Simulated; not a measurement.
The elements of this relaxed trial sheet are hidden behind letters. The sheet is periodic along a and b; c holds vacuum.

```
lattice vectors (Å)
   3.0773    0.0000    0.0000
  -1.5386    2.6650    0.0000
   0.0000    0.0000   28.4000
fractional positions
X 0.3333 0.6667 0.2600
X 0.6667 0.3333 0.3386
Z 0.0000 0.0000 0.2993
```

Computed with an electronic-structure code, DFT PBE, scalar-relativistic, plane waves, PAW. The final run on the 3-atom cell used 420 eV, a Γ-centred 18×18×1 mesh, 0.10 eV smearing and collinear spin.

| Property | Result |
| --- | --- |
| Layer group | p-3m1 (No. 72) |
| In-plane cell | a = 3.077 Å, b = 3.077 Å, γ = 120.0° |
| Area per atom | 2.73 Å² |
| Thickness between the outermost nuclei | 2.23 Å |
| Energy over the elements | −0.05 eV/atom |
| Gap on the 18×18×1 mesh of the 3-atom cell | 0 eV (a metal) |
| Net moment per atom | 0.63 μB |

Energies are uncorrected and count from the elements' standard states at the same level.

Problem. X is a d-block element of period 4 and Z is a p-block element of period 2. Which elements are they?

Solution. X = Ti, Z = C, so the formula is Ti2C. Ti at height 0.00 Å has 3 C at 2.10 Å; C at height 1.12 Å has 6 Ti at 2.10 Å. Other elements may fit the hints; this set was computed.

The magnetic state reached may not be the lowest. A structure relaxed within its symmetry needn't be a true minimum.

Wall time of the runs with 3 atoms in the input, where recorded: PBE single point (2 runs), 1.3 to 6.2 s each; PBE cell relaxation (2 runs), 2.8 to 83 s each. They ran on one thread of AMD EPYC 9R45 (Zen 5). The times give a sense of scale, and aren't a controlled comparison. The hosts were shared with other jobs. The program was a development build.
